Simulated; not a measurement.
## Equation of state of palladium, omega (AlB2-type)

All numbers below come from DFT, revPBE, plane waves (420 eV) with PAW, scalar-relativistic. (PAW data from PBE, frozen cores regenerated.)

The cell is scaled uniformly from the relaxed one, with fractional coordinates and shape fixed. Energies are extrapolated to zero smearing, pressures are those at the given smearing. Magnetic state: spin not included.

```csv
V (Å³/atom),E − E₀ (meV/atom),P (GPa)
14.103,135.2,26.38
14.744,54.0,15.27
15.385,11.9,6.70
16.027,0.0,0.10
16.668,11.2,-4.96
17.309,40.2,-8.83
17.950,82.7,-11.75
```

(1) Fit a third-order Birch-Murnaghan equation.

Answers

(1) V₀ = 16.01 Å³/atom, B₀ = 145 GPa, B₀′ = 5.6.

Cost: 7 timed runs behind this (revPBE equation of state; inputs of 3 atoms) took 1.5 to 2.5 s of wall time each (median 2 s), on 2 threads (processor not recorded). The program was a development build.
